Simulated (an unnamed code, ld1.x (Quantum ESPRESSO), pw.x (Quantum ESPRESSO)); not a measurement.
# From atom to crystal: TM potential for Ru

Ru (Z = 44), norm-conserving Troullier–Martins (Kleinman–Bylander form), made with ld1.x (Quantum ESPRESSO) 7.5 (PBEsol, scalar-relativistic). Core [Kr], reference 4d7 5s1 5p0. Waves: 5s (bound): rc 2.45 bohr; 4d (bound): rc 1.40 bohr; 5p (bound, empty): rc 3.10 bohr. Local part: the p channel. Core correction: none.

Atomic tests: cutoffs needed: 55 Ry and 70 Ry (the cutoffs (Ry, on a coarse ladder) from which the occupation-weighted sum of valence levels, in a spherical-Bessel basis at the reference potential, stays within 10 and 1 mRy of its value at 400 Ry); ghost test: no extra level below or beside the all-electron valence levels (s, d, p, f tested) (spherical-Bessel basis up to 400 Ry, 20 bohr box); configuration tests: 1 of 7 tests not solved or not reliable.

Crystal test: fcc Ru in pw.x 7.5, no spin, 15³ k-points, Fermi–Dirac smearing 0.01 Ry, cutoffs 85/340 Ry. The lattice is a test structure that the element need not adopt, and mesh and smearing are coarse.

pw.x input:

```
&control
  calculation='scf', prefix='x', pseudo_dir='./', outdir='./tmp', tstress=.true., disk_io='none'
/
&system
  ibrav=0, nat=1, ntyp=1, ecutwfc=85, ecutrho=340, nbnd=11,
  occupations='smearing', smearing='fd', degauss=0.01
/
&electrons
  conv_thr=1e-09, mixing_beta=0.4, electron_maxstep=70
/
ATOMIC_SPECIES
Ru 1.0 Ru.UPF
CELL_PARAMETERS angstrom
  0.00000000 1.88285593 1.88285593
  1.88285593 0.00000000 1.88285593
  1.88285593 1.88285593 0.00000000
ATOMIC_POSITIONS crystal
Ru 0.0000 0.0000 0.0000
K_POINTS automatic
15 15 15 0 0 0
```

```bash
pw.x < Ru.scf.in > Ru.scf.out
```

Problem. How does the run end?

Solution. It converges; the pressure is 59.19 GPa against 1.19 GPa from all-electron LAPW. The largest radius (3.10 bohr) exceeds half the bond length (2.52 bohr), so the spheres overlap, which is one possible source of error among others. This is a poor potential for the solid. Atomic configuration tests: 1 of 7 tests not solved or not reliable. The log shows:

```
     charge density cutoff     =     340.0000  Ry
     scf convergence threshold =      1.0E-09
     Exchange-correlation= PBESOL
     number of k points=   120  Fermi-Dirac smearing, width (Ry)=  0.0100
     iteration #  1     ecut=    85.00 Ry     beta= 0.40
     total energy              =     -32.95732413 Ry
     estimated scf accuracy    <       0.08252337 Ry
     iteration #  2     ecut=    85.00 Ry     beta= 0.40
     total energy              =     -32.96136057 Ry
     estimated scf accuracy    <       0.00651963 Ry
     iteration #  3     ecut=    85.00 Ry     beta= 0.40
     total energy              =     -32.96254887 Ry
     estimated scf accuracy    <       0.00004694 Ry
     iteration #  4     ecut=    85.00 Ry     beta= 0.40
     total energy              =     -32.96255076 Ry
     estimated scf accuracy    <       0.00000830 Ry
     iteration #  5     ecut=    85.00 Ry     beta= 0.40
     total energy              =     -32.96255272 Ry
     estimated scf accuracy    <       0.00000087 Ry
     iteration #  6     ecut=    85.00 Ry     beta= 0.40
     total energy              =     -32.96255280 Ry
     estimated scf accuracy    <       0.00000003 Ry
     iteration #  7     ecut=    85.00 Ry     beta= 0.40
     total energy              =     -32.96255281 Ry
     estimated scf accuracy    <          3.4E-09 Ry
     iteration #  8     ecut=    85.00 Ry     beta= 0.40
     the Fermi energy is    17.2887 ev
!    total energy              =     -32.96255281 Ry
     estimated scf accuracy    <          3.0E-10 Ry
     smearing contrib. (-TS)   =      -0.00421738 Ry
     The total energy is F=E-TS. E is the sum of the following terms:
     one-electron contribution =      13.00053911 Ry
     hartree contribution      =       2.05381208 Ry
     xc contribution           =      -6.77822807 Ry
     ewald contribution        =     -41.23445855 Ry
     convergence has been achieved in   8 iterations
          total   stress  (Ry/bohr**3)                   (kbar)     P=      591.90
     Message from routine punch:
     Nothing written, as per user request (disk_io='none')
```

One of the runs behind this took 2.7 s on one thread of Arm Neoverse V1. The machine was shared with other jobs.
